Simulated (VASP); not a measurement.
# YN in VASP: relaxation of the atoms with PBE

Aim: the relaxation of the atoms of YN with PBE.

All numbers are computed with VASP 6.6.1; they aren't measurements. Logs are shortened: lines on timing, memory, paths and dates and some standing lists are left out, and cuts for length are marked.

**1. Starting point**

The cell holds a slab with vacuum, 10 atoms: a = 3.467 Å, b = 4.903 Å, c = 20.935 Å, α = 90.00°, β = 90.00°, γ = 90.00°.

The cell was built by a generator and needn't be a form met in nature.

**2. Relaxation of the atoms, PBE**

Input file INCAR:

```
  PREC = Accurate
  ENCUT = 700
  EDIFF = 1E-6
  ISMEAR = 0
  SIGMA = 0.03
  LREAL = False
  LASPH = True
  NELM = 120
  ALGO = Normal
  ISIF = 2
  LWAVE = False
  LCHARG = False
  LDIPOL = True
  IDIPOL = 3
  DIPOL = 0.5 0.5 0.500
  GGA = PE
  IBRION = 2
  NSW = 90
  EDIFFG = -0.01
  KPAR = 4
```

Input file KPOINTS:

```
Automatic mesh
0
Gamma
  7 5 1
```

Input file POSCAR:

```
YN
1.0
    3.4672556800      0.0000000000      0.0000000000
    0.0000000000      4.9034400000      0.0000000000
    0.0000000000      0.0000000000     20.9345493500
Y N
5 5
Direct
    0.0000000000      0.0000000000      0.3343754800
    0.5000000000      0.5000000000      0.4171853400
    0.0000000000      0.0000000000      0.5000000000
    0.5000000000      0.5000000000      0.5828098600
    0.0000000000      0.0000000000      0.6656245200
    0.0000000000      0.5000000000      0.3343754800
    0.5000000000      0.0000000000      0.4171853400
    0.0000000000      0.5000000000      0.5000000000
    0.5000000000      0.0000000000      0.5828098600
    0.0000000000      0.5000000000      0.6656245200
```

Potentials or basis: VASP PAW PBE potentials, release 64 (Y_sv, N).

The run is started by

```sh
$ cat potpaw_PBE.64/Y_sv/POTCAR potpaw_PBE.64/N/POTCAR > POTCAR
$ mpirun -np 4 vasp_std > vasp.out
```

OUTCAR:

```text
PREC = Accurate
   ENCUT = 700
   EDIFF = 1E-6
   ISMEAR = 0
   LREAL = False
   LASPH = True
   NELM = 120
   ISIF = 2
   GGA = PE
   IBRION = 2
   NSW = 90
   EDIFFG = -0.01

 ion  position               nearest neighbor table
   1  0.000  0.000  0.334-   7 2.45   7 2.45   6 2.45   6 2.45   2 3.47   2 3.47   2 3.47   2 3.47
                             3 3.47
   2  0.500  0.500  0.417-   6 2.45   6 2.45   7 2.45   7 2.45   8 2.45   8 2.45   1 3.47   1 3.47
                             1 3.47   1 3.47   4 3.47   3 3.47   3 3.47   3 3.47   3 3.47
   3  0.000  0.000  0.500-   9 2.45   9 2.45   8 2.45   8 2.45   7 2.45   7 2.45   4 3.47   4 3.47
                             4 3.47   4 3.47   5 3.47   1 3.47   2 3.47   2 3.47   2 3.47   2 3.47
   4  0.500  0.500  0.583-   8 2.45   8 2.45   9 2.45   9 2.45  10 2.45  10 2.45   3 3.47   3 3.47
                             3 3.47   3 3.47   2 3.47   5 3.47   5 3.47   5 3.47   5 3.47
   5  0.000  0.000  0.666-  10 2.45  10 2.45   9 2.45   9 2.45   3 3.47   4 3.47   4 3.47   4 3.47
                             4 3.47
   6  0.000  0.500  0.334-   2 2.45   2 2.45   1 2.45   1 2.45
   7  0.500  0.000  0.417-   1 2.45   1 2.45   2 2.45   2 2.45   3 2.45   3 2.45
   8  0.000  0.500  0.500-   4 2.45   4 2.45   3 2.45   3 2.45   2 2.45   2 2.45
   9  0.500  0.000  0.583-   3 2.45   3 2.45   4 2.45   4 2.45   5 2.45   5 2.45
  10  0.000  0.500  0.666-   5 2.45   5 2.45   4 2.45   4 2.45

  LATTYP: Found a simple orthorhombic cell.
 ALAT       =     3.4672556800
 B/A-ratio  =     1.4142135604
 C/A-ratio  =     6.0377864461

  Lattice vectors:

 A1 = (   3.4672556800,   0.0000000000,   0.0000000000)
 A2 = (   0.0000000000,   4.9034400000,   0.0000000000)
 A3 = (   0.0000000000,   0.0000000000,  20.9345493500)

Analysis of symmetry for initial positions (statically):
=====================================================================
 Subroutine PRICEL returns:
 Original cell was already a primitive cell.

 Routine SETGRP: Setting up the symmetry group for a
 simple orthorhombic supercell.

 Subroutine GETGRP returns: Found  8 space group operations
 (whereof  8 operations were pure point group operations)
 out of a pool of  8 trial point group operations.

The static configuration has the point symmetry D_2h.

Analysis of symmetry for dynamics (positions and initial velocities):
=====================================================================
 Subroutine PRICEL returns:
 Original cell was already a primitive cell.

 Routine SETGRP: Setting up the symmetry group for a
 simple orthorhombic supercell.

 Subroutine GETGRP returns: Found  8 space group operations
 (whereof  8 operations were pure point group operations)
 out of a pool of  8 trial point group operations.

The dynamic configuration has the point symmetry D_2h.

 Subroutine INISYM returns: Found  8 space group operations
 (whereof  8 operations are pure point group operations),
 and found     1 'primitive' translations

----------------------------------------------------------------------------------------

                                     Primitive cell

  volume of cell :     355.9183

  direct lattice vectors                    reciprocal lattice vectors
     3.467255680  0.000000000  0.000000000     0.288412535  0.000000000  0.000000000
     0.000000000  4.903440000  0.000000000     0.000000000  0.203938460  0.000000000
     0.000000000  0.000000000 20.934549350     0.000000000  0.000000000  0.047767926

  length of vectors
     3.467255680  4.903440000 20.934549350     0.288412535  0.203938460  0.047767926

  position of ions in fractional coordinates (direct lattice)
     0.000000000  0.000000000  0.334375480
     0.500000000  0.500000000  0.417185340
     0.000000000  0.000000000  0.500000000
     0.500000000  0.500000000  0.582809860
     0.000000000  0.000000000  0.665624520
     0.000000000  0.500000000  0.334375480
     0.500000000  0.000000000  0.417185340
     0.000000000  0.500000000  0.500000000
     0.500000000  0.000000000  0.582809860
[... 66 lines left out ...]
   ICHARG =      2    charge: 1-file 2-atom 10-const
   ISPIN  =      1    spin polarized calculation?
   LNONCOLLINEAR =      F non collinear calculations
   LSORBIT =      F    spin-orbit coupling
   LASPH  =      T    aspherical Exc in radial PAW
   ENCUT  =  700.0 eV  51.45 Ry    7.17 a.u.   7.48 10.58 45.16*2*pi/ulx,y,z
   NELM   =    120;   NELMIN=  2; NELMDL= -5     # of ELM steps
   EDIFF  = 0.1E-05   stopping-criterion for ELM
   LREAL  =      F    real-space projection
   EDIFFG = -.1E-01   stopping-criterion for IOM
   NSW    =     90    number of steps for IOM
   IBRION =      2    ionic relax: 0-MD 1-quasi-New 2-CG
   NFREE  =      1    steps in history (QN), initial steepest desc. (CG)
   ISIF   =      2    stress and relaxation
   ISYM   =      2    0-nonsym 1-usesym 2-fastsym
   POTIM  = 0.5000    time-step for ionic-motion
   TEBEG  =    0.0;   TEEND  =   0.0 temperature during run
   PSTRESS=    0.0 pullay stress
   NELECT =      80.0000    total number of electrons
   NUPDOWN=      -1.0000    fix difference up-down
   EMIN   =  10.00;   EMAX   =-10.00  energy-range for DOS
   EFERMI =   0.00;   METHOD = LEGACY
   ISMEAR =     0;   SIGMA  =   0.03  broadening in eV -4-tet -1-fermi 0-gaus
   EFERMI_NEDOS =   21; number of points for ismear=-14 and -15
   IALGO  =     38    algorithm
   IMIX   =      4    mixing-type and parameters
     AMIX     =   0.40;   BMIX     =  1.00
     AMIX_MAG =   1.60;   BMIX_MAG =  1.00
  volume/ion in A,a.u.               =      35.59       240.19
  Fermi-wavevector in a.u.,A,eV,Ry     =   0.995378  1.880992 13.480345  0.990777
  Thomas-Fermi vector in A             =   2.127394
   LORBIT       =      0    0 simple, 1 ext, 2 COOP (PROOUT), +10 PAW based schemes
   GGA     = PE    functional components
   LHFCALC =     F    Hartree Fock is set to
   AEXX    =    0.0000 exact exchange contribution
   IVDW    =     0    specifies the selected vdW correction
   LEPSILON=     F    determine dielectric tensor
   LRPA    =     F    only Hartree local field effects (RPA)
 conjugate gradient relaxation of ions
 non-spin polarized calculation
 Gauss-broadening in eV      SIGMA  =   0.03
  energy-cutoff  :      700.00
  volume of cell :      355.92
 maximum number of plane-waves:     15003
 NGX is ok and might be reduce to    30
   NGX = 15   NGY = 21   NGZ = 91

--------------------------------------- Ionic step        1  -------------------------------------------

 number of electron      80.0000007 magnetization

 Free energy of the ion-electron system (eV)
  ---------------------------------------------------
  ext. energy  EPLUGINS =         0.00000000
  ---------------------------------------------------
  free energy    TOTEN  =       -85.76440639 eV

  energy without entropy =      -85.76309134  energy(sigma->0) =      -85.76374886

------------------------ aborting loop because EDIFF is reached ----------------------------------------

  FORCE on cell =-STRESS in cart. coord.  units (eV):
  Direction    XX          YY          ZZ          XY          YZ          ZX
  --------------------------------------------------------------------------------------
  -------------------------------------------------------------------------------------
  Total        2.1302400    -15.0851759     -7.2000928      0.0000000      0.0000000      0.0000000
  in kB        9.5893409    -67.9063851    -32.4114401      0.0000000      0.0000000      0.0000000
  external PRESSURE =     -30.2428281 kB  Pullay stress =       0.0000000 kB
[... 113 lines left out ...]
  FREE ENERGIE OF THE ION-ELECTRON SYSTEM (eV)
  ---------------------------------------------------
  free  energy   TOTEN  =       -86.2655987856 eV

  energy  without entropy=      -86.2651404165  energy(sigma->0) =      -86.26536960

[... ionic steps 4 to 10 ...]

--------------------------------------- Ionic step       11  -------------------------------------------

 number of electron      80.0000009 magnetization

------------------------ aborting loop because EDIFF is reached ----------------------------------------
[... 41 lines left out ...]
 number of electron      80.0000009 magnetization

------------------------ aborting loop because EDIFF is reached ----------------------------------------

 vacuum level on the upper side and lower side of the slab       (xc-potential included)         0.001        -0.013

  FORCE on cell =-STRESS in cart. coord.  units (eV):
  Direction    XX          YY          ZZ          XY          YZ          ZX
  --------------------------------------------------------------------------------------
  -------------------------------------------------------------------------------------
  Total        5.9679515    -11.7357265     -0.1539581      0.0000000      0.0000000      0.0000000
  in kB       26.8649177    -52.8287351     -0.6930473      0.0000000      0.0000000      0.0000000
  external PRESSURE =      -8.8856216 kB  Pullay stress =       0.0000000 kB
[... 31 lines left out ...]
--------------------------------------- Ionic step       13  -------------------------------------------

 number of electron      80.0000009 magnetization

 dipolmoment           0.000000      0.000000      0.001383 electrons x Angstroem

 Free energy of the ion-electron system (eV)
  ---------------------------------------------------
  ext. energy  EPLUGINS =         0.00000000
  ---------------------------------------------------
  free energy    TOTEN  =       -86.31509442 eV

  energy without entropy =      -86.31438963  energy(sigma->0) =      -86.31474202

 E-fermi :   0.4825     XC(G=0):  -5.4954

 val. band max:        0.4655494945   @ k =   0.0000   0.0000   0.0000
 cond. band min:       0.4994368144   @ k =   0.0000   0.0000   0.0000
 fundamental gap:      0.0338873200
 Fermi energy:         0.4824794989

 k-point     1 :       0.0000    0.0000    0.0000
  band No.  band energies     occupation
      1     -42.0579      2.00000
      2     -42.0442      2.00000
      3     -41.6505      2.00000
      4     -40.3039      2.00000
      5     -40.2907      2.00000
      6     -22.4756      2.00000
[... 601 lines left out ...]
     47       3.8567      0.00000
     48       3.9360      0.00000

------------------------ aborting loop because EDIFF is reached ----------------------------------------

 vacuum level on the upper side and lower side of the slab       (xc-potential included)        -0.127        -0.141

  FORCE on cell =-STRESS in cart. coord.  units (eV):
  Direction    XX          YY          ZZ          XY          YZ          ZX
  --------------------------------------------------------------------------------------
  -------------------------------------------------------------------------------------
  Total        5.9748967    -11.7338443     -0.1469680      0.0000000      0.0000000      0.0000000
  in kB       26.8961820    -52.8202623     -0.6615812      0.0000000      0.0000000      0.0000000
  external PRESSURE =      -8.8618872 kB  Pullay stress =       0.0000000 kB
[... 25 lines left out ...]
  FREE ENERGIE OF THE ION-ELECTRON SYSTEM (eV)
  ---------------------------------------------------
  free  energy   TOTEN  =       -86.3150944178 eV

  energy  without entropy=      -86.3143896300  energy(sigma->0) =      -86.31474202

 reached required accuracy - stopping structural energy minimisation

 vacuum level on the upper side and lower side of the slab         2.967         2.952
```

Run time: 22 min. Hardware: 4 MPI ranks of Intel Xeon Platinum 8488C (Sapphire Rapids), shared host; peak memory 0.74 GiB.

Results:

* Free energy: -86.3151 eV
* Energy gained by relaxing: 55.1 meV/atom
* Ionic steps: 13
* Largest force after relaxing: 0.004 eV/Å
* Band gap on the k mesh: 0.03 eV, direct

Forces on the atoms (eV/Å):
```
Y    0.000  0.000 -0.004
Y    0.000  0.000 -0.002
Y    0.000  0.000  0.000
Y    0.000  0.000  0.002
Y    0.000  0.000  0.004
N    0.000  0.000  0.003
N    0.000  0.000  0.001
N    0.000  0.000  0.000
N    0.000  0.000 -0.001
N    0.000  0.000 -0.003
```

The path:
```
step  energy change (eV)  largest force (eV/Å)  pressure (GPa)
   1              0.0000                1.3670           -3.02
   2             -0.3938                0.7749           -2.28
   3             -0.5012                0.4506           -1.30
   4             -0.5016                0.3968           -1.37
   5             -0.5333                0.2490           -1.24
   6             -0.5418                0.2017           -1.13
   7             -0.5461                0.1097           -1.14
   8             -0.5462                0.1204           -1.14
   9             -0.5486                0.0921           -1.08
  10             -0.5503                0.0585           -0.96
  11             -0.5506                0.0268           -0.86
  12             -0.5507                0.0104           -0.89
  13             -0.5507                0.0041           -0.89
```

Final structure:
```cif
data_structure
_symmetry_space_group_name_H-M 'P 1'
_symmetry_Int_Tables_number 1
_cell_length_a 3.4673
_cell_length_b 4.9034
_cell_length_c 20.9345
_cell_angle_alpha 90.000
_cell_angle_beta 90.000
_cell_angle_gamma 90.000
_cell_volume 355.92
loop_
_atom_site_label
_atom_site_type_symbol
_atom_site_fract_x
_atom_site_fract_y
_atom_site_fract_z
_atom_site_occupancy
Y1 Y 0.00000 0.00000 0.33975 1
Y2 Y 0.50000 0.50000 0.41393 1
Y3 Y 0.00000 0.00000 0.50000 1
Y4 Y 0.50000 0.50000 0.58606 1
Y5 Y 0.00000 0.00000 0.66025 1
N1 N 0.00000 0.50000 0.34243 1
N2 N 0.50000 0.00000 0.41265 1
N3 N 0.00000 0.50000 0.50000 1
N4 N 0.50000 0.00000 0.58734 1
N5 N 0.00000 0.50000 0.65757 1
```
